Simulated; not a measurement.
Method: DFT PBE, scalar-relativistic, plane waves, PAW. Cutoff 420 eV, Γ-centred meshes of about 0.25 Å⁻¹ or finer for metals and 0.3 Å⁻¹ for insulators (2π included), Gaussian smearing. No spin polarisation.

These are static total energies at zero pressure.

Compare these two cells of Li4SiN2, each relaxed at this level.

A. Space group Imm2 (No. 44), orthorhombic, a = 3.391 Å, b = 7.258 Å, c = 7.346 Å. Around Li on its first site lie 1 N at 2.15 Å, 3 Li at 2.22–2.31 Å, 2 N at 2.31 Å and 2 Si at 2.66 Å; Li on its second site is surrounded by 2 N at 1.95 Å and 3 Li at 2.22–2.31 Å; around Si lie 2 N at 1.70 Å and 6 Li at 2.66–2.72 Å; N has 1 Si at 1.70 Å, 2 Li at 1.95 Å, 1 Li at 2.15 Å and 2 Li at 2.31 Å.

B. Space group R-3m (No. 166), trigonal, a = 3.598 Å, c = 18.531 Å. Li on its first site has 1 N at 2.02 Å, 3 N at 2.19 Å, 3 Li at 2.31 Å and 3 Li at 2.47 Å; Li on its second site has 3 N at 2.10 Å, 3 Li at 2.31 Å and 3 Si at 2.51 Å; Si has 2 N at 1.74 Å and 6 Li at 2.51 Å; N is surrounded by 1 Si at 1.74 Å and 7 Li at 2.02–2.19 Å.

Question: Which is lower in energy, and by how much?

Answer: B is lower, by 56 meV/atom. A has space group Imm2 (No. 44), 12.9 Å³/atom and a gap of 0.50 eV on its mesh; B has space group R-3m (No. 166), 9.9 Å³/atom and a gap of 0.24 eV. Counting Li or Si atoms around N (for each partner element, those within 1.25 times its shortest distance or 1.15 times the sum of covalent radii, where it is the nearest in units of that sum or under 1.3), A has N 6 and B has N 8. The denser one is the lower, and pressure would at first widen the difference. Both come from trial cells of a structure search, whose lowest cell (Cm, 13.1 Å³/atom) lies 132 meV/atom below the lower of the two.

Kohn–Sham gaps at this level usually fall short of measured ones. Small gaps are read on the mesh alone, and bands can cross between its points. With atoms moved at random, B (by 132 meV/atom) fell into a lower structure. A had no clear such test and can be a saddle point. Some types were kept out of the candidates beforehand, so the set may lack a known form.

Cost: 3 of the runs behind this (PBE cell relaxation; inputs of 7 atoms) took 30 to 96 s of wall time each, on one thread of Intel Xeon 6975P-C (Granite Rapids). Launch command: `dft run input.yaml --threads 1 --pin off --max-ram 2560MiB --backend cpu --events-out ev --progress --plain --runs-dir out`. The hosts were shared, and the program was a development build.
